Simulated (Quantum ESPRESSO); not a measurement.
A run of Quantum ESPRESSO 7.5 is set up as follows.

Contents of pw.in:

```
&CONTROL
  calculation = 'vc-relax'
  prefix = 'pwscf'
  outdir = './tmp'
  pseudo_dir = './pseudo'
  tprnfor = .true.
  tstress = .true.
  disk_io = 'low'
  nstep = 40
  forc_conv_thr = 0.0004
  etot_conv_thr = 1d-05
/
&SYSTEM
  ibrav = 0
  nat = 6
  ntyp = 3
  ecutwfc = 36
  ecutrho = 216
  nbnd = 34
  occupations = 'smearing'
  smearing = 'fd'
  degauss = 0.01469973
  tot_charge = -0.5
/
&ELECTRONS
  conv_thr = 1.2d-09
  electron_maxstep = 120
  mixing_beta = 0.5
  mixing_mode = 'local-TF'
/
&IONS
  ion_dynamics = 'bfgs'
/
&CELL
  cell_dynamics = 'bfgs'
  press = 0
  press_conv_thr = 0.3
/
ATOMIC_SPECIES
Mg    24.3050 Mg.LDA_PW-JTH.UPF
C     12.0110 C.LDA_PW-JTH.UPF
F     18.9984 F.LDA_PW-JTH.UPF
CELL_PARAMETERS angstrom
   4.8735935200    0.0000000000    0.0000000000
  -2.4367967600    4.2206558000    0.0000000000
   0.0000000000    0.0000000000    5.0518277700
ATOMIC_POSITIONS crystal
Mg     0.5000000000    0.5000000000    0.0000000000
Mg     0.5000000000    0.0000000000    0.0000000000
Mg     0.0000000000    0.5000000000    0.0000000000
C      0.0000000000    0.0000000000    0.5000000000
F      0.3333333300    0.6666666700    0.1900000000
F      0.6666666700    0.3333333300    0.8100000000
K_POINTS automatic
5 5 4 1 1 1
```

Potentials or basis: JTH 2.0 LDA.

The run is started by

```console
$ OMP_NUM_THREADS=1 pw.x -in pw.in > pw.out
```

Q: Estimate the band gap on the k mesh.

A: None (metal or under the smearing width).

Forces on the atoms (eV/Å):
```
Mg   0.000  0.000  0.000
Mg   0.000  0.000  0.000
Mg   0.000  0.000  0.000
C    0.000  0.000  0.000
F    0.000  0.000  0.010
F    0.000  0.000 -0.010
```

Caveat: the cell carries a net charge on a neutralising background, which shifts energy and pressure.

Cost: the LDA cell relaxation behind this (6 atoms in its input) took 18 min on one thread of Intel Xeon Platinum 8259CL (Skylake/Cascade Lake). The host was shared with other jobs.
